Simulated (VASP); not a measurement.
Si49H20, 69 atoms in the cell. The cell holds a slab with vacuum, 69 atoms: a = 10.862 Å, b = 10.862 Å, c = 23.428 Å, α = 90.00°, β = 90.00°, γ = 90.00°. The cell was built by a generator and needn't be a form met in nature.

```yaml
Program: VASP 6.6.1
Task: single point
Functional: optB86b-vdW
Potentials_or_basis: VASP PAW PBE potentials, release 64 (Si, H)
Cutoff: 400 eV
k_mesh: 1 × 1 × 1
Occupations: gaussian, width 0.03 eV
Spin: no spin polarisation
Further_INCAR_settings: LREAL = Auto; ALGO = Fast; EDIFF = 1e-06; NBANDS = 148; ISYM = 0
```

Potentials or basis: VASP PAW PBE potentials, release 64 (Si, H).

Launch:

```console
$ cat potpaw_PBE.64/Si/POTCAR potpaw_PBE.64/H/POTCAR > POTCAR
$ mpirun -np 8 vasp_gam > vasp.out
```

Hardware: 8 MPI ranks on Intel(R) Xeon(R) Platinum 8488C (Sapphire Rapids), on a shared host.

Q: How long does it take, and how much memory?

A: Run time: 5.4 min on 8 MPI ranks on Intel(R) Xeon(R) Platinum 8488C (Sapphire Rapids) (shared host), peak memory 0.84 GiB a rank. Counts: scf iterations 27, k points 1.
